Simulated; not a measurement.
## What a trial cell of CdO2 relaxes into

These are results of DFT PBE, scalar-relativistic, plane waves, PAW, not measurements. Cutoff 420 eV, Γ-centred k mesh, Gaussian smearing, no spin polarisation in the final step.

CdO2 was placed on the fluorite structure type (Fm-3m, No. 225), with Cd in place of Ca, O in place of F, at a guessed volume.

```
CELL_PARAMETERS angstrom
0.00000 2.69369 2.69369
2.69369 0.00000 2.69369
2.69369 2.69369 0.00000
ATOMIC_POSITIONS crystal
Cd 0.00000 0.00000 0.00000
O 0.25000 0.25000 0.25000
O 0.75000 0.75000 0.75000
```

Cell and atoms relax at zero pressure; the relaxation can't lower the symmetry of the start.

Formation energies are uncorrected and refer to the elements' standard structures at the same level (O₂ as a molecule).

(1) Which crystal results?

(2) What are its volume, energy, density and gap?

## Answers

(1) It keeps Fm-3m (No. 225). The result has the fluorite structure. Conventional cell: a = 5.361 Å. Cd has 8 O at 2.32 Å; around O lie 4 Cd at 2.32 Å and 6 O at 2.68 Å.

```xyz
3
Lattice="0.0000 2.6805 2.6805 2.6805 0.0000 2.6805 2.6805 2.6805 0.0000" Properties=species:S:1:pos:R:3 pbc="T T T"
Cd    0.0000    0.0000    0.0000
O     1.3402    1.3402    1.3402
O     4.0207    4.0207    4.0207
```

(2) The volume per atom is 12.84 Å³. The density is 6.23 g/cm³. The energy over the elements is 0.05 eV/atom. The gap on the 14×14×14 mesh is 0 eV (a metal).

The final run used a 14×14×14 mesh on its 3-atom cell and 0.10 eV smearing. For metals, differences of a few meV/atom aren't resolved. A structure relaxed within its symmetry needn't be a true minimum. The steps took roughly 70 core-seconds in all.